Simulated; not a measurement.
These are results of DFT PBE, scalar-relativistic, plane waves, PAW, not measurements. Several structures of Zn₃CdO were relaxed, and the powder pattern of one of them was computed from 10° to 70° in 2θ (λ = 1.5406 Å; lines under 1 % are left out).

Cu Kα1 powder pattern (kinematic, no thermal factors).
2θ (°) (relative intensity): 18.18 (12), 20.00 (3), 23.44 (12), 29.83 (80), 31.00 (100), 32.88 (1), 36.02 (2), 36.85 (65), 40.64 (99), 40.77 (47), 43.43 (28), 44.13 (5), 47.44 (8), 47.94 (30), 51.69 (1), 52.48 (1), 56.12 (18), 58.23 (22), 61.66 (14), 61.96 (26), 62.10 (9), 64.61 (46), 67.98 (10), 68.94 (19)

Task: Which structure gives it?
A. Space group P-6m2 (No. 187), hexagonal, a = 3.230 Å, c = 10.718 Å. Zn on a site of symmetry 3m has 3 Cd at 2.98 Å, 6 Zn at 3.23 Å, 3 O at 3.56 Å and 3 Zn at 3.56 Å; Cd is surrounded by 6 Zn at 2.98 Å and 6 Cd at 3.23 Å; around O lie 3 Zn at 1.87 Å, 6 O at 3.23 Å, 6 Zn at 3.56 Å and 3 Zn at 3.73 Å; 1 more site not described.
B. Space group Cmmm (No. 65), orthorhombic, a = 4.982 Å, b = 9.749 Å, c = 3.792 Å. Zn on a site of symmetry 2/m is surrounded by 2 Zn at 2.49 Å and 2 Zn at 2.74 Å; Cd has 2 O at 2.49 Å; around O lie 2 Zn at 1.90 Å and 2 Cd at 2.49 Å; 1 more site not described.
C. Space group R3m (No. 160), trigonal, a = 5.903 Å, c = 8.081 Å. Zn has 1 O at 1.97 Å and 2 Zn at 2.57 Å; around Cd lies 1 O at 2.41 Å; O is surrounded by 3 Zn at 1.97 Å and 1 Cd at 2.41 Å.
D. Space group Pm-3m (No. 221), cubic, a = 4.300 Å. Zn has 2 O at 2.15 Å, 4 Cd at 3.04 Å and 8 Zn at 3.04 Å; Cd is surrounded by 12 Zn at 3.04 Å; O has 6 Zn at 2.15 Å.

Result: B. Its strongest line, at 2θ = 31.00°, has d = λ/(2 sin θ) = 2.883 Å and is the (1 1 1) reflection of the conventional Cmmm cell with a = 4.982 Å, b = 9.749 Å, c = 3.792 Å. The others have their strongest lines at 36.2° (A); 36.9° (C); 36.1° (D).

The cells needn't be stable.
